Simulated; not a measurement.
## NaFeO2-type CsAcS2

Level of theory: DFT, PBEsol, scalar-relativistic, no spin polarisation; plane waves to 600 eV with PAW datasets, Γ-centred 6×6×6 mesh, 0.05 eV Gaussian smearing. The datasets are the program's generated set soft_2.

```
CELL_PARAMETERS angstrom
2.21301 1.27768 7.96938
-2.21301 1.27768 7.96938
0.00000 -2.55537 7.96938
ATOMIC_POSITIONS crystal
Cs 0.50000 0.50000 0.50000
Ac 0.00000 0.00000 0.00000
S 0.26863 0.26863 0.26863
S 0.73137 0.73137 0.73137
```

The cell came from substitution into a structure type; whether the compound takes it is for experiment to say.

Cell and atoms are those of this level's equilibrium.

Path: Γ–T–H2 | H0–L–Γ–S0 | S2–F–Γ, with Γ = (0.000, 0.000, 0.000), T = (0.500, 0.500, 0.500), H2 = (0.816, 0.184, 0.500), H0 = (0.500, -0.184, 0.184), L = (0.500, 0.000, 0.000), S0 = (0.342, -0.342, 0.000), S2 = (0.658, 0.000, 0.342), F = (0.500, 0.000, 0.500) in reciprocal vectors of the calculation's cell.

**Question.** Is it a metal or an insulator, and if it has a gap, where are the band edges on this path?

**Answer.** An insulator with a gap of 2.55 eV on the path, the valence band topping at Γ and the conduction band bottoming at F; the smallest direct gap is 2.60 eV.

Bands as a text map, energy in eV from the Fermi level (dashes), each leg drawn with the same width:
```
  4.86 |******* ******   ********* * *** *  * *******  * *  ***
  4.57 |**** ***  * *          **** *****    *    * *** ***  **
  4.29 |        ******       *** ** *    * **    *     ******  
  4.00 |********** * ****   **  * ** ********  **    ***   * **
  3.71 |          *      ****    ****     ** **   ****  * * *  
  3.43 |         *    ******       **      *********       *   
  3.14 |        *     **** *       * *   **   ****       ****  
  2.86 |*********    *      **   ** **********              ***
  2.57 |    ******* * *****   ***    *   ********           *  
  2.29 |****     *****     **      ** ***        *         * **
  2.00 |                     ******               *       *    
  1.71 |                                           **    *     
  1.43 |                                             ** *      
  1.14 |                                               *       
  0.86 |                                                       
  0.57 |                                                       
  0.29 |                                                       
  0.00 |-------------------------------------------------------
 -0.29 |                                                       
 -0.57 |                                                       
 -0.86 |                                                       
 -1.14 |**                            ***                     *
 -1.43 |*******************************************************
 -1.71 |   ***  *****     ********   *   * ****  *********  *  
 -2.00 |      **    ************* ***     * ********      **   
 -2.29 |          ******     *******      ****   ***********   
 -2.57 |************    *****     ***************           ***
 -2.86 |     ***************      ***     **  *****       **   
        Γ      T      HH       L       Γ       SS      F      Γ
```

Formal charges Cs⁺, Ac³⁺, S²⁻ balance and leave closed shells on every ion, so a band insulator is expected, and the gap is 2.55 eV.

Within 0.6 eV of the edges the projected states are 85 % S 3p at the top of the valence band and 75 % Ac 6d at the bottom of the conduction band. Crossing the gap moves an electron from the anion's filled p shell to the metal's empty orbitals, as in ionic insulators.

Kohn–Sham gaps of semilocal functionals lie under measured ones, often by a third or more. For elements this heavy, spin–orbit coupling would shift levels and gaps; it isn't included here.

A run of the PBEsol single point behind this (4 atoms in its input) needed 22 s (wall time) on 4 threads (processor not recorded). The command was `dft run input.yaml --threads 4 --pin off --max-ram 4096MiB --backend cpu --events-out ev --progress --plain --runs-dir out`. The program was a development build.
